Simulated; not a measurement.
# Si (square sheet): the cost of one run

Computed with an electronic-structure code (DFT PBE, with the methods named in each step, unless a step's input says otherwise).

## 1. The starting structure

It takes space group P4/mmm (No. 123, tetragonal). Conventional cell: a = 2.407 Å, b = 2.407 Å, c = 16.000 Å, α = 90.00°, β = 90.00°, γ = 90.00°. Around Si (site symmetry 4/mmm) lie 4 Si at 2.41 Å.

Coordinates:

```cif
data_structure
_symmetry_space_group_name_H-M 'P4/mmm'
_symmetry_Int_Tables_number 123
_cell_length_a 2.4067
_cell_length_b 2.4067
_cell_length_c 16.0000
_cell_angle_alpha 90.000
_cell_angle_beta 90.000
_cell_angle_gamma 90.000
_cell_volume 92.67
loop_
_atom_site_label
_atom_site_type_symbol
_atom_site_symmetry_multiplicity
_atom_site_Wyckoff_symbol
_atom_site_fract_x
_atom_site_fract_y
_atom_site_fract_z
_atom_site_occupancy
Si1 Si 1 b 0.00000 0.00000 0.50000 1
```

The file gives the conventional cell by its symmetry; the runs use the cell typed in the input.

The geometry comes from a relaxation by PAW.

## 2. The relaxed sheet, LAPW

The input, input.yaml:

```yaml
crystal:
  lattice:
    - [2.4066861175, 0.0, 0.0]
    - [0.0, 2.4066861175, 0.0]
    - [0.0, 0.0, 16.0]
  atoms:
    - { symbol: Si, position: [0.0, 0.0, 0.5] }
kpoints:
  mp_grid: { grid: [17, 17, 1] }
  band_path:
    path:
      - [0.0, 0.0, 0.0]
      - [0.0, 0.5, 0.0]
      - [0.5, 0.5, 0.0]
      - [0.0, 0.0, 0.0]
      - [0.0, 0.0, 0.5]
      - [0.0, 0.5, 0.5]
      - [0.5, 0.5, 0.5]
      - [0.0, 0.0, 0.5]
      - [0.0, 0.5, 0.0]
    npoints: 14
scf:
  occupations: { method: fermi_dirac, width: 0.05 }
hamiltonian:
  xc: pbe
  pseudopotentials: { kind: all_electron, lapw: { basis_error: 0.001 } }
output:
  forces: true
  stress: true
  eigenvalues: true
  populations: true
  dos: { projected: true, de: 0.2, e_range: [-14, 8] }
efield:
  axis: 3
  amplitude: 0
  dipole_correction: true
```

The run is started by

```bash
$ dft run input.yaml --threads 2 --pin off --max-ram 4096MiB --backend cpu --events-out ev --progress --plain --runs-dir out
```

Q: Estimate wall time and peak memory on 2 threads of Intel Xeon at 2.50GHz (Skylake/Cascade Lake), shared host.

About 22 s, with a peak of 0.32 GiB.
